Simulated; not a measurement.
## Orbital-resolved density of states of MoN

```yaml
crystal:
  lattice:
    - [2.97150, 0.00000, 0.00000]
    - [-1.48575, 2.57340, 0.00000]
    - [0.00000, 0.00000, 6.21793]
  atoms:
    - { symbol: Mo, position: [0.33333, 0.66667, 0.02858] }
    - { symbol: Mo, position: [0.66667, 0.33333, 0.52858] }
    - { symbol: N, position: [0.33333, 0.66667, 0.34742] }
    - { symbol: N, position: [0.66667, 0.33333, 0.84742] }
```

Atoms are numbered in the order listed.

The cell was built from the wurtzite type and relaxed in the same program, and has space group P6_3mc; it needn't be a known or the stable phase.

All numbers below come from an electronic-structure code, DFT, PBE, all-electron LAPW, scalar-relativistic.

The runs use a Γ-centred 13×13×7 k mesh, Fermi–Dirac smearing of 0.05 eV, basis error target 0.5 meV/atom, no spin polarisation.

States per eV for one atom of each kind, in 0.4 eV bins named by their centres, from the Fermi level, projected on a minimal set of Löwdin-orthogonalised atomic shells; orbitals are real harmonics on the Cartesian axes, equal curves share a column, and empty bins are left out, as is all above 3.5 eV, near the top of the computed bands.

Mo1 4d:

```
# E all dz2 dxz=dyz dx2-y2=dxy
-7.5 0.05 0.01 0.02 0.01
-7.1 0.91 0.31 0.18 0.12
-6.7 0.73 0.17 0.11 0.17
-6.3 0.24 0.07 0.03 0.05
-5.9 0.45 0.19 0.05 0.08
-5.5 0.65 0.23 0.13 0.08
-5.1 0.79 0.14 0.19 0.13
-4.7 0.75 0.05 0.17 0.18
-4.3 0.54 0.02 0.14 0.12
-3.9 0.18 0.01 0.05 0.04
-3.5 0.02 0.00 0.01 0.00
-3.1 0.02 0.01 0.00 0.00
-2.7 0.27 0.09 0.05 0.04
-2.3 0.72 0.24 0.11 0.13
-1.9 1.32 0.20 0.18 0.37
-1.5 1.15 0.13 0.14 0.37
-1.1 0.44 0.04 0.06 0.14
-0.7 0.61 0.06 0.12 0.15
-0.3 1.21 0.16 0.26 0.26
0.1 1.09 0.11 0.27 0.22
0.5 1.34 0.12 0.38 0.24
0.9 0.83 0.07 0.21 0.17
1.3 1.09 0.07 0.24 0.27
1.7 0.61 0.03 0.13 0.16
2.1 0.59 0.07 0.10 0.16
2.5 0.97 0.35 0.14 0.18
2.9 1.25 0.45 0.19 0.21
3.3 1.15 0.44 0.18 0.18
```

N3 2p:

```
# E all pz px=py
-7.5 0.06 0.01 0.03
-7.1 1.14 0.49 0.32
-6.7 1.12 0.48 0.32
-6.3 0.39 0.20 0.09
-5.9 0.68 0.46 0.11
-5.5 1.13 0.50 0.32
-5.1 1.36 0.35 0.50
-4.7 1.44 0.26 0.59
-4.3 1.11 0.10 0.50
-3.9 0.39 0.01 0.19
-3.5 0.04 0.00 0.02
-2.7 0.04 0.02 0.01
-2.3 0.08 0.04 0.02
-1.9 0.14 0.09 0.03
-1.5 0.16 0.12 0.02
-1.1 0.09 0.07 0.01
-0.7 0.13 0.04 0.04
-0.3 0.22 0.04 0.09
0.1 0.21 0.05 0.08
0.5 0.29 0.07 0.11
0.9 0.23 0.06 0.08
1.3 0.31 0.07 0.12
1.7 0.16 0.03 0.07
2.1 0.14 0.01 0.06
2.5 0.23 0.03 0.10
2.9 0.32 0.06 0.13
3.3 0.37 0.10 0.13
```

Mo1 5s:

```
# E all
-7.5 0.01
-7.1 0.09
-6.7 0.11
-6.3 0.03
-5.9 0.02
-5.5 0.09
-5.1 0.05
-4.7 0.03
-4.3 0.01
-2.3 0.02
-1.9 0.06
-1.5 0.07
-1.1 0.02
-0.7 0.01
-0.3 0.04
0.1 0.06
0.5 0.08
0.9 0.06
1.3 0.06
1.7 0.02
2.1 0.02
2.5 0.02
2.9 0.03
3.3 0.02
```

Run time: the run behind this (4 atoms in its input) needed 4.5 min (wall time) on one thread (processor not recorded). Command: `dft run input.yaml --threads 1 --pin off --max-ram 3072MiB --backend cpu --events-out ev --progress --plain --runs-dir out`. The program was a development build.
